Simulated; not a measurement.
## Notes on LaBi2BrO4

```
CELL_PARAMETERS angstrom
3.71125 -0.01939 0.13233
-0.01939 3.76573 -0.03535
0.31283 -0.08358 9.22557
ATOMIC_POSITIONS crystal
Br 0.98165 0.01124 0.49253
La 0.01629 0.98441 0.99864
O 0.50294 0.97866 0.85782
O 0.02791 0.49994 0.84982
O 0.47964 0.99086 0.14453
O 0.02498 0.52490 0.14012
Bi 0.52736 0.50489 0.72975
Bi 0.47590 0.50235 0.26433
```

Level: r2SCAN, no spin polarisation; 500 eV; 5×5×2 Γ-centred mesh; fermi-dirac occupations (width 0.1415 eV); the program, fixed geometry.

Problem. What do density and ELF say about some of the short contacts?

Solution. O–Bi at 2.09 Å: least valence density 0.72 e/Å³ and ELF 0.26 there. La–O at 2.15 Å: least valence density 0.72 e/Å³ and ELF 0.28 there. O–O at 2.42 Å: least valence density 0.23 e/Å³ and ELF 0.07 there, a closed-shell (ionic or weak) contact. Both are smooth PAW fields, read partly inside the augmentation spheres.

Problem. Is it stable against the elements?

Solution. -1.78 eV an atom against the elements' usual phases (free molecules for gases, crystals otherwise, with no correction for O₂ or N₂), so it is bound against them; other compounds may still compete. Relaxing would lower it.

Problem. Which atom feels the largest force, and which way?

Solution. The largest is on O3: 3.90 eV/Å, components (2.17, 0.97, -3.09). It makes 76° with the line to a nearest neighbour, Bi7 at 2.12 Å.

Problem. Which orbitals make up the band edges?

Solution. Within 0.7 eV of the edges, the states project mainly on O p (71 %) below the gap and on Bi p (67 %) above it.

Problem. Is the cell too large or too small?

Solution. The pressure is 27.9 GPa (compression positive), so with the atoms held at these fractions the cell would first expand; the forces are large, so a full relaxation may end otherwise. The principal stresses 22.7, 27.6, 33.4 GPa differ, so its shape would change too.

Problem. What is the band gap?

Solution. The gap on the k mesh is 2.14 eV; the mesh may miss the band edges, so the true gap of this level can be smaller.

Origin: a known structure type with other elements, at an estimated volume, so it need not be a known compound. Caveats: an odd or shifted mesh can miss the band edges, so this level's true gap may be smaller; no spin-orbit coupling, which can shift this gap by tenths of an eV; atoms or cell far from equilibrium; f levels without a U or exact exchange are poorly placed.

The run behind this (8 atoms in its input) took 40 s (wall time) on one thread (processor not recorded). The program was a development build.
